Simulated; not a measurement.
# LaAl3N2: a bulk modulus from differences

The cell was found from a proposed guess, not taken from experiment.

Level of theory: DFT PBE, scalar-relativistic, plane waves, PAW. Plane waves to 420 eV, a 12×12×4 mesh through Γ for the 6-atom cell and 0.10 eV Gaussian smearing; no spin polarisation.

Space group P3m1 (No. 156). a = 3.145 Å, b = 3.145 Å, c = 10.570 Å, α = 90.00°, β = 90.00°, γ = 120.00°
| atom | site | symmetry | x | y | z |
| --- | --- | --- | --- | --- | --- |
| La | 1a | 3m. | 0.0000 | 0.0000 | 0.9773 |
| Al | 1c | 3m. | 0.6667 | 0.3333 | 0.2383 |
| Al | 1a | 3m. | 0.0000 | 0.0000 | 0.4813 |
| Al | 1b | 3m. | 0.3333 | 0.6667 | 0.7124 |
| N | 1c | 3m. | 0.6667 | 0.3333 | 0.4173 |
| N | 1b | 3m. | 0.3333 | 0.6667 | 0.1735 |

The cell was set to several volumes, with shape and atoms relaxed at each where symmetry leaves them free. Pressure is positive in compression, and energies count from the lowest row. No row has a gap on its mesh.

```csv
row,V (Å³/atom),P (GPa),ΔE (meV/atom)
1,13.277,16.97,86.3
2,13.730,?,?
3,14.182,7.28,19.5
4,14.635,3.34,4.6
5,15.087,-0.03,0.0
6,15.540,-2.90,4.3
7,15.993,-5.27,16.0
8,16.596,-7.77,40.8
```

Question: Find B = −V·ΔP/ΔV from rows 4 and 6 and from rows 1 and 3, and from the two its slope B′ and its value B0 at zero pressure.

Answer: Rows 4 and 6 give −(14.635 + 15.540)/2 × (-2.90 − (3.34))/(15.540 − 14.635) = 104.0 GPa at a mean pressure of 0.22 GPa. Rows 1 and 3 give −(13.277 + 14.182)/2 × (7.28 − (16.97))/(14.182 − 13.277) = 147.0 GPa at a mean pressure of 12.12 GPa. So B′ = (147.0 − 104.0)/(12.12 − (0.22)) = 3.61 and B0 = 104.0 − 3.61 × (0.22) = 103.2 GPa. A third-order Birch–Murnaghan fit to all the energies gives B0 = 102.2 GPa and B′ = 4.1.

Question: Estimate the pressure and energy of row 2.

Answer: From row 5, V0 = 15.087 × (1 + (-0.03)/103.2) = 15.083 Å³/atom. Murnaghan's form P = (B0/B′)·[(V0/V)^B′ − 1] gives (103.2/3.61) × [(15.083/13.730)^3.61 − 1] = 11.55 GPa; the computed pressure is 11.74 GPa, so the estimate is off by -0.19 GPa. The work of compression from row 3, with the mean of the two pressures, gives ΔE = 19.5 + (11.55 + 7.28)/2 × (14.182 − 13.730)/160.2 × 1000 = 46.1 meV/atom (1 eV/Å³ = 160.2 GPa); the computed value is 46.2 meV/atom.

All volumes keep the k mesh of the relaxed cell. A later test with randomly moved atoms came back to the same energy, though modes that don't fit the test's cell weren't probed.

Wall-clock times with 6 atoms in the input, where recorded: PBE cell relaxation (2 runs), 5.5 to 35 s each; PBE fixed-volume relaxation (7 runs), 28 to 35 s each. They ran on one thread of AMD EPYC 9R45 (Zen 5). Launch command: `dft run input.yaml --threads 1 --pin off --max-ram 2560MiB --backend cpu --events-out ev --progress --plain --runs-dir out`. This isn't a like-for-like benchmark. The hosts were shared, so the times are rough. The program was a development build.
